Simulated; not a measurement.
Level of theory: DFT PBE, scalar-relativistic, plane waves, PAW. Settings: cutoff 420 eV, Γ-centred meshes spaced at most about 0.3 Å⁻¹, and about 0.25 Å⁻¹ or finer for metals (2π included), Gaussian smearing. No spin polarisation.

Each guess is relaxed in cell and atoms at zero pressure, on a coarse mesh first where it starts far from rest and then on a converged one. The steps can't lower the symmetry of the start, but it can rise. Energies are static (0 K, no zero-point motion).

Two unrelaxed guesses for Be3ZnO:

A.

```
Be Zn O
1.0
     3.51290    0.00000    0.00000
     0.00000    3.51290    0.00000
     0.00000    0.00000    3.51290
Be Zn O
3 1 1
Direct
  0.00000 0.50000 0.50000
  0.50000 0.50000 0.00000
  0.50000 0.00000 0.50000
  0.00000 0.00000 0.00000
  0.50000 0.50000 0.50000
```

B.

```
Be Zn O
1.0
     3.38419    0.00000    0.00000
    -1.69210    2.93080    0.00000
     0.00000    0.00000    4.22877
Be Zn O
3 1 1
Direct
  0.66667 0.33333 0.74495
  0.66667 0.33333 0.25505
  0.33333 0.66667 0.50000
  0.00000 0.00000 0.50000
  0.33333 0.66667 0.00000
```

Problem. Which guess leads to the lower structure, and by how much?

Solution. A ends lower, by 0.47 eV/atom. A: Pm-3m at 8.7 Å³/atom → Pm-3m (antiperovskite type) at 9.2 Å³/atom; B: P-6m2 at 8.4 Å³/atom → P-6m2 at 10.3 Å³/atom. Counting Be or Zn atoms around O (for each partner element, those within 1.25 times its shortest distance or 1.15 times the sum of covalent radii, where it is the nearest in units of that sum or under 1.3; a plus sign parts groups by distance over the sum of covalent radii; the shortest distance is added where it exceeds 1.18 times the sum of covalent radii), the end of A has O 6 and the end of B has O 2+6 from 2.1 Å. End of A. Conventional cell: a = 3.578 Å. Be is surrounded by 2 O at 1.79 Å, 4 Zn at 2.53 Å and 8 Be at 2.53 Å; Zn has 12 Be at 2.53 Å; O is surrounded by 6 Be at 1.79 Å. End of B. Conventional cell: a = 3.774 Å, c = 4.165 Å. Be on a site of symmetry 3m is surrounded by 1 Be at 1.92 Å, 1 Be at 2.25 Å, 3 Zn at 2.38 Å, 3 Be at 2.38 Å and 3 O at 2.45 Å; Zn is surrounded by 3 Be at 2.18 Å and 6 Be at 2.38 Å; around O lie 2 Be at 2.08 Å and 6 Be at 2.45 Å; 1 more site not described.

Ends held by symmetry can be saddle points. Neither end is the lowest form computed: that has space group Cm (No. 8) and lies 0.37 eV/atom below the better end. Some structure types and database cells were kept out of the candidates from the start, so a known form may be missing.
